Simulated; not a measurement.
**BaRh₂, a known structure type with other elements, at an estimated volume**

```yaml
crystal:
  lattice:
    - [0.00000, 3.97468, 3.97468]
    - [3.97468, 0.00000, 3.97468]
    - [3.97468, 3.97468, 0.00000]
  atoms:
    - { symbol: Rh, position: [0.62500, 0.62500, 0.62500] }
    - { symbol: Rh, position: [0.12500, 0.62500, 0.62500] }
    - { symbol: Rh, position: [0.62500, 0.62500, 0.12500] }
    - { symbol: Rh, position: [0.62500, 0.12500, 0.62500] }
    - { symbol: Ba, position: [0.00000, 0.00000, 0.00000] }
    - { symbol: Ba, position: [0.25000, 0.25000, 0.25000] }
```

Single point with PBE, no spin polarisation. Cutoff 420 eV, PAW datasets, 7×7×7 Γ-centred k mesh, gaussian filling (width 0.0284 eV).

(1) Metal or insulator?

(2) What is the formation energy?

(3) Describe some of the short contacts.

(4) How is the charge shared?

Origin: a known structure type with other elements, at an estimated volume, so it need not be a known compound. Caveats: many states at the Fermi level without spin polarisation, so a magnetic state may lie lower.

Results:

(1) It is a metal, with about 8 states/eV a cell as the mean within 0.25 eV of the Fermi level, mostly Rh d (87 %).

(2) -0.10 eV an atom against the elements' usual phases (free molecules for gases, crystals otherwise, with no correction for O₂ or N₂), so it is bound against them; other compounds may still compete. Relaxing would lower it.

(3) Rh–Rh at 2.81 Å: least valence density 0.30 e/Å³ and ELF 0.27 there. Rh–Ba at 3.30 Å: least valence density 0.15 e/Å³ and ELF 0.12 there. Ba–Ba at 3.44 Å: least valence density 0.09 e/Å³ and ELF 0.04 there. These are pseudo-fields; inside the PAW spheres they differ from the all-electron ones.

(4) Bader charges in e: Ba +1.07, Rh -0.53. In the mean Ba gives up most and Rh takes most.

The run behind this (6 atoms in its input) took 28 s of wall time on one thread (processor not recorded). The program was a development build.
